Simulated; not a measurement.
A relaxation computed with an electronic-structure code, from input to last step.

```yaml
crystal:
  lattice:
    - [-3.6703858026, 3.6703858026, 3.3237919298]
    - [3.6703858026, -3.6703858026, 3.3237919298]
    - [3.6703858026, 3.6703858026, -3.3237919298]
  atoms:
    - { symbol: Li, position: [0.1368, 0.3211, 0.8157] }
    - { symbol: Li, position: [0.0711, 0.7554, 0.6843] }
    - { symbol: Li, position: [0.5054, 0.3211, 0.1843] }
    - { symbol: Li, position: [0.0711, 0.3868, 0.3157] }
    - { symbol: Li, position: [0.6132, 0.9289, 0.6843] }
    - { symbol: Li, position: [0.6789, 0.8632, 0.1843] }
    - { symbol: Li, position: [0.2446, 0.9289, 0.3157] }
    - { symbol: Li, position: [0.6789, 0.4946, 0.8157] }
    - { symbol: Mn, position: [0.25, 0.75, 0.5], spin: 2.89 }
    - { symbol: Mn, position: [0.5, 0.5, 0.0], spin: 2.89 }
    - { symbol: P, position: [0.75, 0.25, 0.5] }
    - { symbol: P, position: [0.0, 0.0, 0.0] }
basis:
  ecutwfc: 420
kpoints:
  mp_grid: { grid: [4, 4, 4] }
hamiltonian:
  xc: pbe
scf:
  occupations: { method: gaussian, width: 0.1 }
  lower_state_search: "off"
output:
  forces: true
  stress: true
  eigenvalues: true
  populations: true
magnetization:
  spin_polarized: true
relax:
  adjacent_minimum: "off"
  f_tol: 0.04
  max_steps: 70
  cell: { stress_tol: 0.4 }
```

```bash
dft run input.yaml --threads 1 --pin off --max-ram 2560MiB --backend cpu --events-out ev --progress --plain --runs-dir out
```

Theory: DFT PBE, scalar-relativistic, plane waves, PAW.

Of 16 frames 10 are shown, positions in Å and forces in eV/Å; the SCF threshold varies from step to step. Steps run on the plane waves of an earlier cell, with a Pulay correction in the pressure. The basis is chosen afresh for the last frame, the zero of the energies, and at times for earlier ones too; energy and pressure step there, also at an unchanged geometry. Here that happened at step 13 (-35 meV/atom, 2.4 GPa); the frames before carry an error of that size.

```xyz
12
Lattice="-3.6704 3.6704 3.3238 3.6704 -3.6704 3.3238 3.6704 3.6704 -3.3238" Properties=species:S:1:pos:R:3:forces:R:3 pbc="T T T" step=1 free_energy_over_end_meV_per_atom=1016.83 pressure_GPa=15.78
Li    3.6704    2.3175   -1.1893    0.0000   -3.3307   -2.8039
Li    5.0233    0.0000    0.4726    3.3307    0.0000   -2.8039
Li    0.0000    1.3529    2.1345    0.0000    3.3307   -2.8039
Li    2.3175    0.0000    0.4726   -3.3307    0.0000   -2.8039
Li    3.6704    1.3529    2.8511    0.0000    3.3307    2.8039
Li    1.3529    0.0000    4.5130    3.3307    0.0000    2.8039
Li    3.6704   -1.3529    2.8511    0.0000   -3.3307    2.8039
Li    2.3175    3.6704    1.1893   -3.3307    0.0000    2.8039
Mn    3.6704    0.0000    1.6619    0.0000    0.0000    0.0000
Mn    0.0000    0.0000    3.3238    0.0000    0.0000    0.0000
P     0.0000    3.6704    1.6619    0.0000    0.0000    0.0000
P     0.0000    0.0000    0.0000    0.0000    0.0000    0.0000
12
Lattice="-3.9513 3.9513 3.1213 3.9513 -3.9513 3.1213 3.9513 3.9513 -3.1213" Properties=species:S:1:pos:R:3:forces:R:3 pbc="T T T" step=3 free_energy_over_end_meV_per_atom=440.80 pressure_GPa=8.98
Li    3.9513    2.2769   -1.2452    0.0000   -1.2059   -0.4337
Li    5.6257    0.0000    0.3154    1.2059    0.0000   -0.4337
Li    0.0000    1.6744    1.8761    0.0000    1.2059   -0.4337
Li    2.2769    0.0000    0.3154   -1.2059    0.0000   -0.4337
Li    3.9513    1.6744    2.8059    0.0000    1.2059    0.4337
Li    1.6744    0.0000    4.3666    1.2059    0.0000    0.4337
Li    3.9513   -1.6744    2.8059    0.0000   -1.2059    0.4337
Li    2.2769    3.9513    1.2452   -1.2059    0.0000    0.4337
Mn    3.9513    0.0000    1.5607    0.0000    0.0000    0.0000
Mn    0.0000    0.0000    3.1213    0.0000    0.0000    0.0000
P     0.0000    3.9513    1.5607    0.0000    0.0000    0.0000
P     0.0000    0.0000    0.0000    0.0000    0.0000    0.0000
12
Lattice="-4.1301 4.1301 3.1158 4.1301 -4.1301 3.1158 4.1301 4.1301 -3.1158" Properties=species:S:1:pos:R:3:forces:R:3 pbc="T T T" step=4 free_energy_over_end_meV_per_atom=302.50 pressure_GPa=4.83
Li    4.1301    2.2568   -1.2424    0.0000   -0.4220    0.1875
Li    6.0033    0.0000    0.3155    0.4220    0.0000    0.1875
Li    0.0000    1.8733    1.8735    0.0000    0.4220    0.1875
Li    2.2568    0.0000    0.3155   -0.4220    0.0000    0.1875
Li    4.1301    1.8733    2.8003    0.0000    0.4220   -0.1875
Li    1.8733    0.0000    4.3582    0.4220    0.0000   -0.1875
Li    4.1301   -1.8733    2.8003    0.0000   -0.4220   -0.1875
Li    2.2568    4.1301    1.2424   -0.4220    0.0000   -0.1875
Mn    4.1301    0.0000    1.5579    0.0000    0.0000    0.0000
Mn    0.0000    0.0000    3.1158    0.0000    0.0000    0.0000
P     0.0000    4.1301    1.5579    0.0000    0.0000    0.0000
P     0.0000    0.0000    0.0000    0.0000    0.0000    0.0000
12
Lattice="-4.4766 4.4766 2.8818 4.4766 -4.4766 2.8818 4.4766 4.4766 -2.8818" Properties=species:S:1:pos:R:3:forces:R:3 pbc="T T T" step=6 free_energy_over_end_meV_per_atom=169.05 pressure_GPa=0.00
Li    4.4766    2.2398   -1.0287    0.0000    0.0742    0.6651
Li    6.7134    0.0000    0.4122   -0.0742    0.0000    0.6651
Li    0.0000    2.2368    1.8531    0.0000   -0.0742    0.6651
Li    2.2398    0.0000    0.4122    0.0742    0.0000    0.6651
Li    4.4766    2.2368    2.4696    0.0000   -0.0742   -0.6651
Li    2.2368    0.0000    3.9105   -0.0742    0.0000   -0.6651
Li    4.4766   -2.2368    2.4696    0.0000    0.0742   -0.6651
Li    2.2398    4.4766    1.0287    0.0742    0.0000   -0.6651
Mn    4.4766    0.0000    1.4409    0.0000    0.0000    0.0000
Mn    0.0000    0.0000    2.8818    0.0000    0.0000    0.0000
P     0.0000    4.4766    1.4409    0.0000    0.0000    0.0000
P     0.0000    0.0000    0.0000    0.0000    0.0000    0.0000
12
Lattice="-4.5816 4.5816 2.5574 4.5816 -4.5816 2.5574 4.5816 4.5816 -2.5574" Properties=species:S:1:pos:R:3:forces:R:3 pbc="T T T" step=8 free_energy_over_end_meV_per_atom=70.96 pressure_GPa=-0.36
Li    4.5816    2.2317   -0.7681    0.0000    0.0980    0.4911
Li    6.9315    0.0000    0.5106   -0.0980    0.0000    0.4911
Li    0.0000    2.3499    1.7893    0.0000   -0.0980    0.4911
Li    2.2317    0.0000    0.5106    0.0980    0.0000    0.4911
Li    4.5816    2.3499    2.0468    0.0000   -0.0980   -0.4911
Li    2.3499    0.0000    3.3255   -0.0980    0.0000   -0.4911
Li    4.5816   -2.3499    2.0468    0.0000    0.0980   -0.4911
Li    2.2317    4.5816    0.7681    0.0980    0.0000   -0.4911
Mn    4.5816    0.0000    1.2787    0.0000    0.0000    0.0000
Mn    0.0000    0.0000    2.5574    0.0000    0.0000    0.0000
P     0.0000    4.5816    1.2787    0.0000    0.0000    0.0000
P     0.0000    0.0000    0.0000    0.0000    0.0000    0.0000
12
Lattice="-4.6028 4.6028 2.3915 4.6028 -4.6028 2.3915 4.6028 4.6028 -2.3915" Properties=species:S:1:pos:R:3:forces:R:3 pbc="T T T" step=9 free_energy_over_end_meV_per_atom=58.60 pressure_GPa=1.34
Li    4.6028    2.2377   -0.6318    0.0000    0.0020    0.0595
Li    6.9680    0.0000    0.5639   -0.0020    0.0000    0.0595
Li    0.0000    2.3651    1.7597    0.0000   -0.0020    0.0595
Li    2.2377    0.0000    0.5639    0.0020    0.0000    0.0595
Li    4.6028    2.3651    1.8276    0.0000   -0.0020   -0.0595
Li    2.3651    0.0000    3.0233   -0.0020    0.0000   -0.0595
Li    4.6028   -2.3651    1.8276    0.0000    0.0020   -0.0595
Li    2.2377    4.6028    0.6318    0.0020    0.0000   -0.0595
Mn    4.6028    0.0000    1.1958    0.0000    0.0000    0.0000
Mn    0.0000    0.0000    2.3915    0.0000    0.0000    0.0000
P     0.0000    4.6028    1.1958    0.0000    0.0000    0.0000
P     0.0000    0.0000    0.0000    0.0000    0.0000    0.0000
12
Lattice="-4.6085 4.6085 2.4579 4.6085 -4.6085 2.4579 4.6085 4.6085 -2.4579" Properties=species:S:1:pos:R:3:forces:R:3 pbc="T T T" step=11 free_energy_over_end_meV_per_atom=52.01 pressure_GPa=0.29
Li    4.6085    2.2406   -0.6448    0.0000   -0.0276    0.0051
Li    6.9764    0.0000    0.5841    0.0276    0.0000    0.0051
Li    0.0000    2.3679    1.8131    0.0000    0.0276    0.0051
Li    2.2406    0.0000    0.5841   -0.0276    0.0000    0.0051
Li    4.6085    2.3679    1.8737    0.0000    0.0276   -0.0051
Li    2.3679    0.0000    3.1027    0.0276    0.0000   -0.0051
Li    4.6085   -2.3679    1.8737    0.0000   -0.0276   -0.0051
Li    2.2406    4.6085    0.6448   -0.0276    0.0000   -0.0051
Mn    4.6085    0.0000    1.2289    0.0000    0.0000    0.0000
Mn    0.0000    0.0000    2.4579    0.0000    0.0000    0.0000
P     0.0000    4.6085    1.2289    0.0000    0.0000    0.0000
P     0.0000    0.0000    0.0000    0.0000    0.0000    0.0000
12
Lattice="-4.6098 4.6098 2.4863 4.6098 -4.6098 2.4863 4.6098 4.6098 -2.4863" Properties=species:S:1:pos:R:3:forces:R:3 pbc="T T T" step=13 free_energy_over_end_meV_per_atom=16.15 pressure_GPa=2.31
Li    4.6098    2.2329   -0.6523    0.0000    0.0142    0.0103
Li    6.9868    0.0000    0.5909   -0.0142    0.0000    0.0103
Li    0.0000    2.3769    1.8340    0.0000   -0.0142    0.0103
Li    2.2329    0.0000    0.5909    0.0142    0.0000    0.0103
Li    4.6098    2.3769    1.8955    0.0000   -0.0142   -0.0103
Li    2.3769    0.0000    3.1386   -0.0142    0.0000   -0.0103
Li    4.6098   -2.3769    1.8955    0.0000    0.0142   -0.0103
Li    2.2329    4.6098    0.6523    0.0142    0.0000   -0.0103
Mn    4.6098    0.0000    1.2432    0.0000    0.0000    0.0000
Mn    0.0000    0.0000    2.4863    0.0000    0.0000    0.0000
P     0.0000    4.6098    1.2432    0.0000    0.0000    0.0000
P     0.0000    0.0000    0.0000    0.0000    0.0000    0.0000
12
Lattice="-4.7475 4.7475 2.4827 4.7475 -4.7475 2.4827 4.7475 4.7475 -2.4827" Properties=species:S:1:pos:R:3:forces:R:3 pbc="T T T" step=14 free_energy_over_end_meV_per_atom=1.90 pressure_GPa=0.63
Li    4.7475    2.2831   -0.6457    0.0000   -0.0265    0.0242
Li    7.2118    0.0000    0.5956    0.0265    0.0000    0.0242
Li    0.0000    2.4644    1.8369    0.0000    0.0265    0.0242
Li    2.2831    0.0000    0.5956   -0.0265    0.0000    0.0242
Li    4.7475    2.4644    1.8871    0.0000    0.0265   -0.0242
Li    2.4644    0.0000    3.1284    0.0265    0.0000   -0.0242
Li    4.7475   -2.4644    1.8871    0.0000   -0.0265   -0.0242
Li    2.2831    4.7475    0.6457   -0.0265    0.0000   -0.0242
Mn    4.7475    0.0000    1.2413    0.0000    0.0000    0.0000
Mn    0.0000    0.0000    2.4827    0.0000    0.0000    0.0000
P     0.0000    4.7475    1.2413    0.0000    0.0000    0.0000
P     0.0000    0.0000    0.0000    0.0000    0.0000    0.0000
12
Lattice="-4.8322 4.8322 2.4835 4.8322 -4.8322 2.4835 4.8322 4.8322 -2.4835" Properties=species:S:1:pos:R:3:forces:R:3 pbc="T T T" step=16 free_energy_over_end_meV_per_atom=0.00 pressure_GPa=-0.11
Li    4.8322    2.2959   -0.6381    0.0000    0.0112    0.0220
Li    7.3686    0.0000    0.6036   -0.0112    0.0000    0.0220
Li    0.0000    2.5363    1.8454    0.0000   -0.0112    0.0220
Li    2.2959    0.0000    0.6036    0.0112    0.0000    0.0220
Li    4.8322    2.5363    1.8799    0.0000   -0.0112   -0.0220
Li    2.5363    0.0000    3.1216   -0.0112    0.0000   -0.0220
Li    4.8322   -2.5363    1.8799    0.0000    0.0112   -0.0220
Li    2.2959    4.8322    0.6381    0.0112    0.0000   -0.0220
Mn    4.8322    0.0000    1.2417    0.0000    0.0000    0.0000
Mn    0.0000    0.0000    2.4835    0.0000    0.0000    0.0000
P     0.0000    4.8322    1.2417    0.0000    0.0000    0.0000
P     0.0000    0.0000    0.0000    0.0000    0.0000    0.0000
```

The start puts this composition into another compound's structure type, which needn't suit it. At the end the space group is I4_1/amd (tolerance 0.05 Å).

The run took 5.1 min on 1 thread of Arm Neoverse V2 (shared host), peak memory 0.66 GiB.

The k mesh is coarse. Only parallel moments were tried here.